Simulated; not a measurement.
# linear Co chain under tension and compression, part 2 of 3

Wanted: energy, moment and open channels of the linear Co chain from 12 % compression to 30 % stretch.

DFT PBEsol, plane waves, PAW; relaxation of a chain's period (the session's first sound run).

So far, absolute moment (μB): step 2 (relaxation of atoms and period) 2.22.

## Step 3: At a set period, period over the relaxed period 0.88, k-mesh 1×1×43

This step: DFT PBEsol, plane waves, PAW; channels and complex bands of a perfect chain.

The period is set to 0.88 times the relaxed one: shorter bonds widen the bands.

The cell differs from the one that the last finished run ended in (c 2.123 → 1.868 Å).

File input.yaml:

```yaml
crystal:
  lattice:
    - [7.5, 0.0, 0.0]
    - [0.0, 7.5, 0.0]
    - [0.0, 0.0, 1.8683696599]
  atoms:
    - { symbol: Co, position: [0.5, 0.5, 0.0], spin: 2.02 }
magnetization:
  spin_polarized: true
kpoints:
  mp_grid: { grid: [1, 1, 43] }
scf:
  occupations: { method: fermi_dirac, width: 0.05 }
hamiltonian:
  xc: pbesol
output:
  transmission:
    e_range: [-2, 2]
    de: 0.035
    kmesh: [1, 1]
    reduced_basis: true
    leads: [[0, 0]]
  stress: true
```

Launch:

```console
$ dft run input.yaml --threads 4 --pin off --max-ram 8192MiB --backend cpu --events-out ev --progress --plain --runs-dir out
```

Numbers of over 12 decimals in the logs are rounded to 6 here.

What it wrote:

```text
[...]
Crystal: 1 atoms, lattice volume = 105.096 Å³
Basis set: ecut = 420 eV, 2031 PW (Γ)
Bands: 14, of which v1, the nominal top of the filled ones, is band 9 counted from 1 (8 counted from 0)
Symmetry: 16 space group operations
[...]
k-points: 22 of 43
[...]
Starting moments: Σ|m| = 2.02 μB on 1 of 1 site
[...]
SCF iter   1: F=—  HF=-5087.120082 eV  |F-HF|=—  |Δ(HF+E_count)|=         —  Δρ=2.93e-2 (↑1.73e-2 ↓2.93e-2)  dr2=7.61e-1  dr2_m=4.39e-1  M=1.509 μB ∫|m|=1.514 μB  β_m=0.30  ethr=3.10e-3  ⟨swp⟩=5.3  Hψ=3615  notcnv=0
[...]
SCF iter  11: F=-5088.987415 eV  HF=-5088.987415 eV  |F-HF|=5.37e-10  |Δ(HF+E_count)|=   1.39e-9  Δρ=9.89e-7 (↑9.89e-7 ↓2.57e-7)  dr2=5.93e-10  dr2_m=2.84e-10  M=1.104 μB ∫|m|=1.111 μB  ethr=6.73e-12  ⟨swp⟩=3.6  Hψ=2275  notcnv=0
SCF 1 converged in 11 iterations: F = -5088.987415 eV  dr2 = 5.93e-10
[...]
transmission: 6 of 36 steps passed
transmission: 9 of 36 steps passed
[...]
transmission: 36 of 36 steps passed
SCF converged after 11 iterations
Magnetization: 1.1043 μB (9.0521 up, 7.9479 down)
Absolute magnetization: 1.1111 μB (∫|ρ↑−ρ↓|, with the PAW one-centre terms)
[...]
Per-site moments (μB) at R_I (Å): [(0.961174, 0.770702)]
Free energy (F): -5088.987415 eV
[...]
Internal energy: -5088.970797 eV  (E = F + TS)
E sigma→0 (E₀):  -5088.979106 eV
Entropy (-TS):   -0.016618 eV (-16.618 meV/atom)
Fermi energy:    -2.438789 eV
[...]
--- Stress (GPa, compression-positive) ---
       -0.111264       0.000000       0.000000
        0.000000      -0.111264       0.000000
        0.000000       0.000000       8.222930
  P = ⅓ Tr σ = 2.6668 GPa (26.668 kbar)
--- Band table (eV; the first three rows and the last of 44) ---
  k-point 0 ↑: bands = [... 5 lower, -4.9775, -4.6545, -4.6517, -1.8517, -1.8517, -0.4664, -0.4664, 2.0469, ... 1 higher]
  k-point 1 ↑: bands = [... 5 lower, -4.9588, -4.6476, -4.6448, -1.9296, -1.9296, -0.3923, -0.3923, 2.0697, ... 1 higher]
  k-point 2 ↑: bands = [... 5 lower, -4.9024, -4.6270, -4.6243, -2.1294, -2.1294, -0.2026, -0.2026, 2.1379, ... 1 higher]
  k-point 21 ↓: bands = [... 5 lower, -6.2062, -2.0190, -2.0189, -1.0649, 4.2342, 9.4030, 10.4707, 10.4707, ... 1 higher]
--- Transmission ---
  basis      : 497 plane waves across, 3 finite elements along
  points     : 1, standing for a mesh of 1 x 1
  filling    : by the input's occupations and mesh, since the crystals that have channels conduct as metals do. If one of these is a semiconductor, that mesh has misplaced its level
  energies   : 115 from -2.000000 to 1.990000 eV about the Fermi level, 0.035000 eV apart; the leads are filled to 0.000000 eV, and channels, transmission and decay are at -0.005000 eV
  crystal 0  : Co1, at the sites [0, 0], period 1.8684 Å: whole cells are its period
    offset         : up to 0.0000 Å between an atom of the period and one for which it stands
    filled         : 4.6 meV under the level at which it is neutral
    channels       : 4.000000e0 up, 6.000000e0 down
    conductance    : 6.8872e14 S/m² at 300 K; may be off by some 0.0 % by where its bands' edges are placed, 0.0 % from the distance to neutral
```

The job ended after 24 s (4 threads of Arm Neoverse V1, shared host; peak memory 0.48 GiB; 82 s of CPU time).

Numbers from this step:

- energy at zero smearing: -5088.9791 eV
- total moment: 1.104 μB
- absolute moment: 1.111 μB
- channels at the energy nearest the Fermi level, spin up: 4
- channels at the energy nearest the Fermi level, spin down: 6
- conductance of the lead as this run defines it: 5.000 G₀
- band gap: 0 eV

Open channels of the lead against energy, zero at the Fermi level:

| energy (eV) | spin up | spin down |
| --- | --- | --- |
| -2.000 | 6 | 4 |
| -1.790 | 6 | 4 |
| -1.615 | 6 | 4 |
| -1.405 | 6 | 4 |
| -1.195 | 6 | 4 |
| -0.985 | 6 | 6 |
| -0.810 | 4 | 6 |
| -0.600 | 4 | 6 |
| -0.390 | 4 | 6 |
| -0.215 | 4 | 6 |
| -0.005 | 4 | 6 |
| 0.205 | 4 | 6 |
| 0.415 | 3 | 6 |
| 0.590 | 1 | 4 |
| 0.800 | 1 | 4 |
| 1.010 | 1 | 4 |
| 1.185 | 1 | 4 |
| 1.395 | 1 | 3 |
| 1.605 | 1 | 1 |
| 1.815 | 1 | 1 |

Site moment by atom:

| atom | site moment (μB) |
| --- | --- |
| Co1 | 0.961 |

At the computed energy nearest the Fermi level there are 4 spin-up and 6 spin-down channels, and the thermal average gives 5.00 G₀.

## Step 4: At a set period, period over the relaxed period 0.92, k-mesh 1×1×41

The period is set to 0.92 times the relaxed one: shorter bonds widen the bands.

The cell differs from the one that the last finished run ended in (c 1.868 → 1.953 Å).

Changes to input.yaml since step 3:

```diff
@@ -4,3 +4,3 @@
     - [0.0, 7.5, 0.0]
-    - [0.0, 0.0, 1.8683696599]
+    - [0.0, 0.0, 1.9532955535]
   atoms:
@@ -10,3 +10,3 @@
 kpoints:
-  mp_grid: { grid: [1, 1, 43] }
+  mp_grid: { grid: [1, 1, 41] }
 scf:
```

What it wrote:

```text
[...]
Crystal: 1 atoms, lattice volume = 109.873 Å³
Basis set: ecut = 420 eV, 2119 PW (Γ)
Bands: 14, of which v1, the nominal top of the filled ones, is band 9 counted from 1 (8 counted from 0)
Symmetry: 16 space group operations
[...]
k-points: 21 of 41
[...]
Starting moments: Σ|m| = 2.02 μB on 1 of 1 site
[...]
--- Transmission ---
  basis      : 497 plane waves across, 3 finite elements along
  points     : 1, standing for a mesh of 1 x 1
[...]
crystal 0  : Co1, at the sites [0, 0], period 1.9533 Å: whole cells are its period
[...]
filled         : 1.5 meV over the level at which it is neutral
    channels       : 1.000000e0 up, 6.000000e0 down
[...]
[key lines of the parts left out:]
SCF converged after 9 iterations
Magnetization: 2.0969 μB (9.5485 up, 7.4515 down)
Free energy (F): -5089.198598 eV
Fermi energy:    -2.427839 eV
P = ⅓ Tr σ = 2.2439 GPa (22.439 kbar)
```

Wall time 21 s (4 threads); peak memory 0.47 GiB; 75 s of CPU time.

At the computed energy nearest the Fermi level there are 1 spin-up and 6 spin-down channels, and the thermal average gives 3.52 G₀.

For the conductance of the lead as this run defines it, step 3 gave 5.00 G₀; this run, with period over the relaxed period 0.92 and k-mesh 1×1×41, gives 3.52 G₀ (-30 %).

## Step 5: The chain at a fixed length, period over the relaxed period 0.96, k-mesh 1×1×40

The period is set to 0.96 times the relaxed one: shorter bonds widen the bands.

The cell differs from the one that the last finished run ended in (c 1.953 → 2.038 Å).

Changes to input.yaml since step 4:

```diff
@@ -4,3 +4,3 @@
     - [0.0, 7.5, 0.0]
-    - [0.0, 0.0, 1.9532955535]
+    - [0.0, 0.0, 2.0382214472]
   atoms:
@@ -10,3 +10,3 @@
 kpoints:
-  mp_grid: { grid: [1, 1, 41] }
+  mp_grid: { grid: [1, 1, 40] }
 scf:
```

What it wrote:

```text
[...]
Crystal: 1 atoms, lattice volume = 114.650 Å³
Basis set: ecut = 420 eV, 2239 PW (Γ)
Bands: 14, of which v1, the nominal top of the filled ones, is band 9 counted from 1 (8 counted from 0)
Symmetry: 16 space group operations
[...]
k-points: 21 of 40
[...]
Starting moments: Σ|m| = 2.02 μB on 1 of 1 site
[...]
--- Transmission ---
  basis      : 497 plane waves across, 3 finite elements along
  points     : 1, standing for a mesh of 1 x 1
[...]
crystal 0  : Co1, at the sites [0, 0], period 2.0382 Å: whole cells are its period
[...]
filled         : 3.6 meV over the level at which it is neutral
    channels       : 1.000000e0 up, 6.000000e0 down
[...]
[key lines of the parts left out:]
SCF converged after 9 iterations
Magnetization: 2.1504 μB (9.5752 up, 7.4248 down)
Free energy (F): -5089.342945 eV
Fermi energy:    -2.452281 eV
P = ⅓ Tr σ = 0.8567 GPa (8.567 kbar)
```

The job ended after 20 s (4 threads; peak memory 0.47 GiB; 69 s of CPU time).

At the computed energy nearest the Fermi level there are 1 spin-up and 6 spin-down channels, and the thermal average gives 3.50 G₀.

Between step 3 and this run (period over the relaxed period 0.96 and k-mesh 1×1×40) the value for the conductance of the lead as this run defines it moves from 5.00 G₀ to 3.50 G₀ (-30 %).

## Step 6: The chain at a fixed length, period over the relaxed period 1, k-mesh 1×1×38

The period is set to 1.0 times the relaxed one, as the point of reference.

Changes to input.yaml since step 5:

```diff
@@ -4,3 +4,3 @@
     - [0.0, 7.5, 0.0]
-    - [0.0, 0.0, 2.0382214472]
+    - [0.0, 0.0, 2.1231473408]
   atoms:
@@ -10,3 +10,3 @@
 kpoints:
-  mp_grid: { grid: [1, 1, 40] }
+  mp_grid: { grid: [1, 1, 38] }
 scf:
```

What it wrote:

```text
[...]
Crystal: 1 atoms, lattice volume = 119.427 Å³
Basis set: ecut = 420 eV, 2335 PW (Γ)
Bands: 14, of which v1, the nominal top of the filled ones, is band 9 counted from 1 (8 counted from 0)
Symmetry: 16 space group operations
[...]
k-points: 20 of 38
[...]
Starting moments: Σ|m| = 2.02 μB on 1 of 1 site
[...]
--- Transmission ---
  basis      : 497 plane waves across, 3 finite elements along
  points     : 1, standing for a mesh of 1 x 1
[...]
crystal 0  : Co1, at the sites [0, 0], period 2.1231 Å: whole cells are its period
[...]
filled         : 8.6 meV under the level at which it is neutral
    channels       : 1.000000e0 up, 6.000000e0 down
[...]
[key lines of the parts left out:]
SCF converged after 9 iterations
Magnetization: 2.2065 μB (9.6033 up, 7.3967 down)
Free energy (F): -5089.383656 eV
Fermi energy:    -2.519520 eV
P = ⅓ Tr σ = -0.0678 GPa (-0.678 kbar)
```

Wall time 19 s (4 threads); peak memory 0.46 GiB.

The open channels of the lead by energy, zero at the Fermi level:

| energy (eV) | spin up | spin down |
| --- | --- | --- |
| -2.00 | 6 | 1 |
| -1.90 | 6 | 1 |
| -1.79 | 4 | 3 |
| -1.69 | 4 | 3 |
| -1.58 | 4 | 3 |
| -1.48 | 4 | 3 |
| -1.37 | 4 | 3 |
| -1.23 | 4 | 3 |
| -1.12 | 4 | 4 |
| -1.02 | 4 | 4 |
| -0.92 | 4 | 4 |
| -0.81 | 4 | 4 |
| -0.70 | 3 | 4 |
| -0.60 | 1 | 4 |
| -0.49 | 1 | 4 |
| -0.39 | 1 | 6 |
| -0.28 | 1 | 6 |
| -0.18 | 1 | 6 |
| -0.07 | 1 | 6 |
| -0.01 | 1 | 6 |
| 0.07 | 1 | 6 |
| 0.17 | 1 | 6 |
| 0.28 | 1 | 6 |
| 0.38 | 1 | 6 |
| 0.48 | 1 | 4 |
| 0.59 | 1 | 4 |
| 0.69 | 1 | 4 |
| 0.80 | 1 | 4 |
| 0.91 | 1 | 4 |
| 1.01 | 1 | 4 |
| 1.11 | 1 | 4 |
| 1.22 | 1 | 4 |
| 1.36 | 1 | 3 |
| 1.47 | 1 | 1 |
| 1.57 | 1 | 1 |
| 1.68 | 1 | 1 |
| 1.78 | 1 | 1 |
| 1.89 | 1 | 1 |
| 1.99 | 1 | 1 |

At the computed energy nearest the Fermi level there are 1 spin-up and 6 spin-down channels, and the thermal average gives 3.50 G₀.

Between step 3 and this run (period over the relaxed period 1 and k-mesh 1×1×38) the value for the conductance of the lead as this run defines it moves from 5.00 G₀ to 3.50 G₀ (-30 %).

## Step 7: At a set period, period over the relaxed period 1.04, k-mesh 1×1×37

The period is set to 1.04 times the relaxed one: longer bonds narrow the bands.

The cell differs from the one that the last finished run ended in (c 2.123 → 2.208 Å).

Changes to input.yaml since step 6:

```diff
@@ -4,3 +4,3 @@
     - [0.0, 7.5, 0.0]
-    - [0.0, 0.0, 2.1231473408]
+    - [0.0, 0.0, 2.2080732344]
   atoms:
@@ -10,3 +10,3 @@
 kpoints:
-  mp_grid: { grid: [1, 1, 38] }
+  mp_grid: { grid: [1, 1, 37] }
 scf:
```

What it wrote:

```text
[...]
Crystal: 1 atoms, lattice volume = 124.204 Å³
Basis set: ecut = 420 eV, 2463 PW (Γ)
Bands: 14, of which v1, the nominal top of the filled ones, is band 9 counted from 1 (8 counted from 0)
Symmetry: 16 space group operations
[...]
k-points: 19 of 37
[...]
Starting moments: Σ|m| = 2.02 μB on 1 of 1 site
[...]
--- Transmission ---
  basis      : 497 plane waves across, 3 finite elements along
  points     : 1, standing for a mesh of 1 x 1
[...]
crystal 0  : Co1, at the sites [0, 0], period 2.2081 Å: whole cells are its period
[...]
filled         : 6.8 meV under the level at which it is neutral
    channels       : 1.000000e0 up, 6.000000e0 down
[...]
[key lines of the parts left out:]
SCF converged after 9 iterations
Magnetization: 2.2399 μB (9.6200 up, 7.3800 down)
Free energy (F): -5089.352388 eV
Fermi energy:    -2.558189 eV
P = ⅓ Tr σ = -0.7148 GPa (-7.148 kbar)
```

The job ended after 20 s (4 threads; peak memory 0.48 GiB; 69 s of CPU time).

At the computed energy nearest the Fermi level there are 1 spin-up and 6 spin-down channels, and the thermal average gives 3.50 G₀. The change of length costs 0.033 eV a cell and leaves an absolute moment of 2.27 μB a cell.

For the conductance of the lead as this run defines it, step 3 gave 5.00 G₀; this run, with period over the relaxed period 1.04 and k-mesh 1×1×37, gives 3.50 G₀ (-30 %).

## Step 8: At a set period, period over the relaxed period 1.08, k-mesh 1×1×35

The period is set to 1.08 times the relaxed one: longer bonds narrow the bands.

The cell differs from the one that the last finished run ended in (c 2.208 → 2.293 Å).

Changes to input.yaml since step 7:

```diff
@@ -4,3 +4,3 @@
     - [0.0, 7.5, 0.0]
-    - [0.0, 0.0, 2.2080732344]
+    - [0.0, 0.0, 2.2929991281]
   atoms:
@@ -10,3 +10,3 @@
 kpoints:
-  mp_grid: { grid: [1, 1, 37] }
+  mp_grid: { grid: [1, 1, 35] }
 scf:
```

What it wrote:

```text
[...]
Crystal: 1 atoms, lattice volume = 128.981 Å³
Basis set: ecut = 420 eV, 2511 PW (Γ)
Bands: 14, of which v1, the nominal top of the filled ones, is band 9 counted from 1 (8 counted from 0)
Symmetry: 16 space group operations
[...]
k-points: 18 of 35
[...]
Starting moments: Σ|m| = 2.02 μB on 1 of 1 site
[...]
--- Transmission ---
  basis      : 497 plane waves across, 3 finite elements along
  points     : 1, standing for a mesh of 1 x 1
[...]
crystal 0  : Co1, at the sites [0, 0], period 2.2930 Å: whole cells are its period
[...]
filled         : 12.1 meV over the level at which it is neutral
    channels       : 1.000000e0 up, 4.000000e0 down
[...]
[key lines of the parts left out:]
SCF converged after 27 iterations
Magnetization: 2.3031 μB (9.6515 up, 7.3485 down)
Free energy (F): -5089.301388 eV
Fermi energy:    -2.496804 eV
P = ⅓ Tr σ = -0.7898 GPa (-7.898 kbar)
```

Run time: 32 s. Hardware: 4 threads; peak memory 0.49 GiB.

At the computed energy nearest the Fermi level there are 1 spin-up and 4 spin-down channels, and the thermal average gives 2.51 G₀. The change of length costs 0.080 eV a cell and leaves an absolute moment of 2.32 μB a cell.

For the conductance of the lead as this run defines it, step 3 gave 5.00 G₀; this run, with period over the relaxed period 1.08 and k-mesh 1×1×35, gives 2.51 G₀ (-50 %).

## Step 9: The chain at a fixed length, period over the relaxed period 1.13, k-mesh 1×1×34

The period is set to 1.13 times the relaxed one: longer bonds narrow the bands.

The cell differs from the one that the last finished run ended in (c 2.293 → 2.399 Å).

Changes to input.yaml since step 8:

```diff
@@ -4,3 +4,3 @@
     - [0.0, 7.5, 0.0]
-    - [0.0, 0.0, 2.2929991281]
+    - [0.0, 0.0, 2.3991564951]
   atoms:
@@ -10,3 +10,3 @@
 kpoints:
-  mp_grid: { grid: [1, 1, 35] }
+  mp_grid: { grid: [1, 1, 34] }
 scf:
```

What it wrote:

```text
[...]
Crystal: 1 atoms, lattice volume = 134.953 Å³
Basis set: ecut = 420 eV, 2617 PW (Γ)
Bands: 14, of which v1, the nominal top of the filled ones, is band 9 counted from 1 (8 counted from 0)
Symmetry: 16 space group operations
[...]
k-points: 18 of 34
[...]
Starting moments: Σ|m| = 2.02 μB on 1 of 1 site
[...]
--- Transmission ---
  basis      : 497 plane waves across, 3 finite elements along
  points     : 1, standing for a mesh of 1 x 1
[...]
crystal 0  : Co1, at the sites [0, 0], period 2.3992 Å: whole cells are its period
[...]
filled         : 5.0 meV over the level at which it is neutral
    channels       : 1.000000e0 up, 4.000000e0 down
[...]
[key lines of the parts left out:]
SCF converged after 10 iterations
Magnetization: 2.3329 μB (9.6665 up, 7.3335 down)
Free energy (F): -5089.198843 eV
Fermi energy:    -2.554498 eV
P = ⅓ Tr σ = -1.1932 GPa (-11.932 kbar)
```

Elapsed: 30 s, on 4 threads; peak memory 0.5 GiB; 1.8 min of CPU time.

At the computed energy nearest the Fermi level there are 1 spin-up and 4 spin-down channels, and the thermal average gives 2.50 G₀. The change of length costs 0.182 eV a cell and leaves an absolute moment of 2.35 μB a cell.

Between step 3 and this run (period over the relaxed period 1.13 and k-mesh 1×1×34) the value for the conductance of the lead as this run defines it moves from 5.00 G₀ to 2.50 G₀ (-50 %).

## Step 10: At a set period, period over the relaxed period 1.2, k-mesh 1×1×32

The period is set to 1.2 times the relaxed one: longer bonds narrow the bands.

The cell differs from the one that the last finished run ended in (c 2.399 → 2.548 Å).

Changes to input.yaml since step 9:

```diff
@@ -4,3 +4,3 @@
     - [0.0, 7.5, 0.0]
-    - [0.0, 0.0, 2.3991564951]
+    - [0.0, 0.0, 2.547776809]
   atoms:
@@ -10,3 +10,3 @@
 kpoints:
-  mp_grid: { grid: [1, 1, 34] }
+  mp_grid: { grid: [1, 1, 32] }
 scf:
```

What it wrote:

```text
[...]
Crystal: 1 atoms, lattice volume = 143.312 Å³
Basis set: ecut = 420 eV, 2817 PW (Γ)
Bands: 14, of which v1, the nominal top of the filled ones, is band 9 counted from 1 (8 counted from 0)
Symmetry: 16 space group operations
[...]
k-points: 17 of 32
[...]
Starting moments: Σ|m| = 2.02 μB on 1 of 1 site
[...]
--- Transmission ---
  basis      : 497 plane waves across, 4 finite elements along
  points     : 1, standing for a mesh of 1 x 1
[...]
crystal 0  : Co1, at the sites [0, 0], period 2.5478 Å: whole cells are its period
[...]
filled         : 2.8 meV over the level at which it is neutral
    channels       : 1.000000e0 up, 4.000000e0 down
[...]
[key lines of the parts left out:]
SCF converged after 10 iterations
Magnetization: 2.3220 μB (9.6610 up, 7.3390 down)
Free energy (F): -5088.999952 eV
Fermi energy:    -2.604561 eV
P = ⅓ Tr σ = -1.4930 GPa (-14.930 kbar)
```

The job ended after 35 s (4 threads; peak memory 0.53 GiB; 2.1 min of CPU time).

At the computed energy nearest the Fermi level there are 1 spin-up and 4 spin-down channels, and the thermal average gives 2.50 G₀. The change of length costs 0.382 eV a cell and leaves an absolute moment of 2.36 μB a cell.

For the conductance of the lead as this run defines it, step 3 gave 5.00 G₀; this run, with period over the relaxed period 1.2 and k-mesh 1×1×32, gives 2.50 G₀ (-50 %).

(Continued in part 3 of 3.)

[Logs are printed without paths, hosts, clocks, repeated set-up lines and the standing remarks that a program may print on its own settings, such as how far it seeks lower states.]

[Hosts, paths, dates, database ids (printed as entryN), source tags and the programs' standing remarks are cut or masked in the printed files.]
